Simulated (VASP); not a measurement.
A run of VASP 6.6.1 is set up as follows.

POSCAR

```
Si3H3C
1.0
    3.8402970000      0.0000000000      0.0000000000
   -1.9201480000      3.3257950000      0.0000000000
    0.0000000000      0.0000000000     23.6350760000
  Si              C               H
     6     2     6
Direct
     0.0000000000000000    0.0000000000000000    0.3481282881796300
     0.6666669999999968    0.3333330000000032    0.3825533258603551
     0.6666669999999968    0.3333330000000032    0.4829035803768389
     0.3333330000000032    0.6666669999999968    0.5170964196231609
     0.3333330000000032    0.6666669999999968    0.6174466741396447
     0.0000000000000000    0.0000000000000000    0.6518717118203701
     0.0000000000000000    0.0000000000000000    0.7334884006482314
     0.0000000000000000    0.0000000000000000    0.2665115993517687
     0.2846248177100484    0.2430591584949081    0.7501991487588759
     0.7569408615050934    0.0415656892151427    0.7501991487588759
     0.9584343307848588    0.7153751522899561    0.7501991487588759
     0.0415656692151411    0.2846248477100438    0.2498008512411240
     0.7153751822899515    0.7569408415050918    0.2498008512411240
     0.2430591384949065    0.9584343107848572    0.2498008512411240
```

INCAR.step1

```
  PREC = Accurate
  ENCUT = 600
  EDIFF = 1E-8
  ISMEAR = -1
  SIGMA = 0.05
  LREAL = False
  LASPH = True
  NELM = 100
  ALGO = Normal
  ISIF = 2
  LWAVE = False
  LCHARG = False
  GGA = RP
  IBRION = 2
  NSW = 40
  EDIFFG = -0.002
```

The input INCAR.step2:

```
  PREC = Accurate
  ENCUT = 600
  EDIFF = 1E-8
  ISMEAR = -1
  SIGMA = 0.05
  LREAL = False
  LASPH = True
  NELM = 100
  ALGO = Normal
  ISIF = 2
  LWAVE = False
  LCHARG = False
  GGA = RP
  IBRION = 8
  NSW = 1
```

KPOINTS

```
Automatic mesh
0
Gamma
  6 6 1
```

Potentials or basis: VASP PAW PBE potentials, release 64 (Si, C, H).

The run is started by

```console
$ cat potpaw_PBE.64/Si/POTCAR potpaw_PBE.64/C/POTCAR potpaw_PBE.64/H/POTCAR > POTCAR
$ cp INCAR.step1 INCAR
$ mpirun -np 8 vasp_std > vasp.out
$ cp CONTCAR POSCAR
$ cp INCAR.step2 INCAR
$ mpirun -np 8 vasp_std > vasp.out
```

Q: What does it give for the highest phonon frequency at Γ, LO-TO splitting left out?

A: 3085 cm⁻¹.

Step by step:
```csv
step,energy change (eV),largest force (eV/Å),pressure (GPa),volume (Å³)
1,0.0000,0.0076,1.17,301.87
2,0.0000,0.0067,1.18,301.87
3,0.0000,0.0077,1.18,301.87
4,0.0000,0.0053,1.18,301.87
5,0.0000,0.0123,1.18,301.87
6,0.0000,0.0095,1.18,301.87
7,0.0000,0.0070,1.18,301.87
8,0.0000,0.0192,1.18,301.87
9,-0.0001,0.0106,1.18,301.87
10,-0.0001,0.0095,1.18,301.87
11,-0.0001,0.0075,1.18,301.87
12,-0.0001,0.0183,1.18,301.87
13,-0.0002,0.0399,1.19,301.87
14,-0.0002,0.0297,1.19,301.87
15,-0.0002,0.0277,1.19,301.87
16,-0.0002,0.0218,1.19,301.87
17,-0.0002,0.0099,1.20,301.87
18,-0.0002,0.0137,1.22,301.87
19,-0.0002,0.0051,1.21,301.87
20,-0.0002,0.0022,1.21,301.87
21,-0.0002,0.0038,1.21,301.87
22,-0.0002,0.0033,1.21,301.87
23,-0.0003,0.0019,1.20,301.87
```

Caveat: the PAW data sets were made with another functional, which shifts forces and pressure a little.

The RPBE phonon run behind this needed 14 min on 8 MPI ranks of Intel Xeon Platinum 8488C (Sapphire Rapids). The host was shared with other jobs.
